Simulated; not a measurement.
**YSc₃O₆: vibrational free energy, entropy and heat capacity**

Method: DFT PBE, scalar-relativistic, plane waves, PAW. Settings: 420 eV plane-wave cutoff, Γ-centred 6×6×6 mesh, fixed occupations. No spin polarisation. Phonons by linear response, acoustic sum rule imposed.

Relaxed structure:
```cif
data_structure
_symmetry_space_group_name_H-M 'R3:H'
_symmetry_Int_Tables_number 146
_cell_length_a 5.4724
_cell_length_b 5.4724
_cell_length_c 14.4773
_cell_angle_alpha 90.000
_cell_angle_beta 90.000
_cell_angle_gamma 120.000
_cell_volume 375.47
loop_
_atom_site_label
_atom_site_type_symbol
_atom_site_symmetry_multiplicity
_atom_site_Wyckoff_symbol
_atom_site_fract_x
_atom_site_fract_y
_atom_site_fract_z
_atom_site_occupancy
Y1 Y 3 a 0.33333 0.66667 0.03053 1
Sc1 Sc 3 a 0.33333 0.66667 0.30971 1
Sc2 Sc 3 a 0.66667 0.33333 0.18818 1
Sc3 Sc 3 a 0.00000 0.00000 0.14694 1
O1 O 9 b 0.69694 0.06013 0.08326 1
O2 O 9 b 0.30219 0.99266 0.24718 1
```

The structure comes from a generated guess, relaxed at this level; another structure or a mixture of phases may lie lower.

Force constants from linear response on a 2×2×2 q mesh, interpolated to a fine mesh.

Phonon density of states, in bins of 10 cm⁻¹:
(bin centre (cm⁻¹), share of modes (%)): (5, 0.0), (15, 0.0), (25, 0.0), (35, 0.1), (45, 0.1), (55, 0.2), (65, 0.2), (75, 0.3), (85, 0.5), (95, 1.0), (105, 2.3), (115, 1.9), (125, 2.7), (135, 0.7), (145, 0.1), (155, 2.1), (165, 1.9), (175, 2.2), (185, 1.2), (195, 1.9), (205, 0.5), (215, 1.1), (225, 2.4), (235, 2.5), (245, 2.5), (255, 3.2), (265, 3.5), (275, 3.0), (285, 2.4), (295, 2.5), (305, 1.9), (315, 3.2), (325, 2.2), (335, 2.7), (345, 3.2), (355, 2.4), (365, 3.0), (375, 2.5), (385, 2.3), (395, 1.5), (405, 3.2), (415, 3.3), (425, 1.9), (435, 1.9), (445, 1.9), (455, 2.7), (465, 2.4), (475, 1.0), (485, 0.4), (495, 0.1), (505, 0.2), (515, 0.2), (525, 0.3), (535, 0.4), (545, 0.8), (555, 1.5), (565, 1.8), (575, 1.4), (585, 0.0), (595, 0.0), (605, 0.1), (615, 2.0), (625, 2.0), (635, 1.3), (645, 0.8), (655, 0.4), (665, 0.1), (675, 0.0)

(1) How much zero-point energy does an atom carry?

(2) How large are the vibrational entropy and heat capacity at 300 K?

(3) Tabulate them against temperature.

Answers

(1) 62.3 meV.

(2) S = 2.24 k_B and C_V = 2.39 k_B per atom, 80 % of the Dulong–Petit value.

(3)
```csv
T (K),F_vib (meV/atom),S (k_B/atom),C_V (k_B/atom)
100,61.2,0.42,0.85
200,53.6,1.37,1.89
300,37.9,2.24,2.39
400,15.4,2.97,2.62
500,-12.8,3.57,2.75
600,-45.8,4.07,2.82
700,-82.8,4.51,2.87
800,-123.4,4.90,2.90
900,-167.1,5.24,2.92
1000,-213.6,5.55,2.93
```

Run time: the PBE phonon run behind this took 21 min (wall time) on 4 threads of Intel Xeon 6975P-C (Granite Rapids), with a peak memory of 3.1 GiB. The command was `dft run input.yaml --threads 4 --pin off --max-ram 8192MiB --backend cpu --events-out ev --progress --plain --runs-dir out`. The host was shared, and the program was a development build.
